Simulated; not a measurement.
Ionic part of the dielectric constant of SiO2, mode by mode

Computed with DFT PBE+D3(BJ), scalar-relativistic, plane waves, PAW. Plane waves to 420 eV; Γ-centred k mesh 12×12×6; fixed occupations. No spin polarisation. Phonons by linear response, acoustic sum rule imposed.

Symmetry: R-3m, No. 166, trigonal system. Conventional cell: a = 2.687 Å, b = 2.687 Å, c = 13.726 Å, α = 90.00°, β = 90.00°, γ = 120.00°. Around Si (site symmetry -3m) lie 6 O at 1.80 Å. Around O (site symmetry 3m) lie 3 Si at 1.80 Å.

It was reached by relaxing an invented guess, and it needn't be the stable form of this composition.

The primitive cell has V = 28.62 Å³ and ε∞,xx = 3.241. Each polar mode adds Δε = (4.92064×10⁷/V)·S/ν² along x, with S its oscillator strength in e²/amu, ν in cm⁻¹ and V in Å³.

Question: From these modes, find each Δε and ε0,xx.
```csv
ν (cm⁻¹),S_xx (e²/amu)
555.91,1.078
```

Answer:
```tsv
ν (cm⁻¹)	Δε
555.91	6.00
```

The sum is 6.00, so ε0,xx = 9.24; the run's tensor has 9.24.

Question: Where do the longitudinal modes lie for a wave vector along x?

Answer: At 938.55 cm⁻¹. The Lyddane–Sachs–Teller product Π(ν_LO/ν_TO)² = 2.85 agrees with ε0/ε∞ = 2.85.

Run time: the PBE+D3(BJ) phonon run behind this took 54 s of wall time on one thread of AMD EPYC 9R45 (Zen 5), with a peak memory of 0.86 GiB. Command: `dft run input.yaml --threads 1 --pin off --max-ram 2560MiB --backend cpu --events-out ev --progress --plain --runs-dir out`. The host was shared, and the program was a development build.
